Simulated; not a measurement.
All numbers below come from DFT PBE, scalar-relativistic, plane waves, PAW. Settings: cutoff 420 eV, Γ-centred meshes spaced at most about 0.3 Å⁻¹, and about 0.25 Å⁻¹ or finer for metals (2π included), Gaussian smearing. No spin polarisation in the final relaxations.

These are static total energies at zero pressure. All come from trial cells, and lower structures may exist.

Question: These unrelaxed guesses for Cd₂TeO₃ are each relaxed within their symmetry. Order them by the energy at which they end, lowest first.
A.

Space group P6/mmm (No. 191). a = 5.947 Å, b = 5.947 Å, c = 3.422 Å, α = 90.00°, β = 90.00°, γ = 120.00°
```json
{"atom": "Cd", "site": "2d", "symmetry": "-6m2", "x": "0.3333", "y": "0.6667", "z": "0.5000"}
{"atom": "Te", "site": "1b", "symmetry": "6/mmm", "x": "0.0000", "y": "0.0000", "z": "0.5000"}
{"atom": "O", "site": "3f", "symmetry": "mmm", "x": "0.0000", "y": "0.5000", "z": "0.0000"}
```

B.

Space group P6/mmm (No. 191). a = 4.330 Å, b = 4.330 Å, c = 6.452 Å, α = 90.00°, β = 90.00°, γ = 120.00°
```tsv
atom	site	symmetry	x	y	z
Cd	2d	-6m2	0.3333	0.6667	0.5000
Te	1a	6/mmm	0.0000	0.0000	0.0000
O	3f	mmm	0.5000	0.0000	0.0000
```

C.

Space group P-6m2 (No. 187). a = 4.058 Å, b = 4.058 Å, c = 8.063 Å, α = 90.00°, β = 90.00°, γ = 120.00°
| atom | site | symmetry | x | y | z |
| --- | --- | --- | --- | --- | --- |
| Cd | 2i | 3m. | 0.6667 | 0.3333 | 0.2451 |
| Te | 1a | -6m2 | 0.0000 | 0.0000 | 0.0000 |
| O | 1b | -6m2 | 0.0000 | 0.0000 | 0.5000 |
| O | 1c | -6m2 | 0.3333 | 0.6667 | 0.0000 |
| O | 1d | -6m2 | 0.3333 | 0.6667 | 0.5000 |

D.

Space group Cmmm (No. 65). a = 5.236 Å, b = 9.356 Å, c = 4.332 Å, α = 90.00°, β = 90.00°, γ = 90.00°
```csv
atom,site,symmetry,x,y,z
Cd,4f,..2/m,0.2500,0.2500,0.5000
Te,2b,mmm,0.5000,0.0000,0.0000
O,4i,m2m,0.5000,0.3231,0.0000
O,2d,mmm,0.0000,0.0000,0.5000
```

Answer: B (ends in P6/mmm, 0 meV/atom), D (ends in Cmmm, 213 meV/atom), A (ends in P6/mmm, 248 meV/atom), C (ends in P-6m2, 0.58 eV/atom).

Spin–orbit coupling, which can matter for Te, is left out. Cells relaxed within their symmetry can be saddle points. Some types were kept out of the candidates beforehand, so the set may lack a known form.

Time and hardware: 4 of the runs behind this (PBE cell relaxation; inputs of 6 atoms) took 1.9 to 3.8 min of wall time each, on one thread of Intel Xeon at 2.7 GHz. Launch command: `dft run input.yaml --threads 1 --pin off --max-ram 2560MiB --backend cpu --events-out ev --progress --plain --runs-dir out`. The hosts were shared, so the times are rough. The program was a development build.
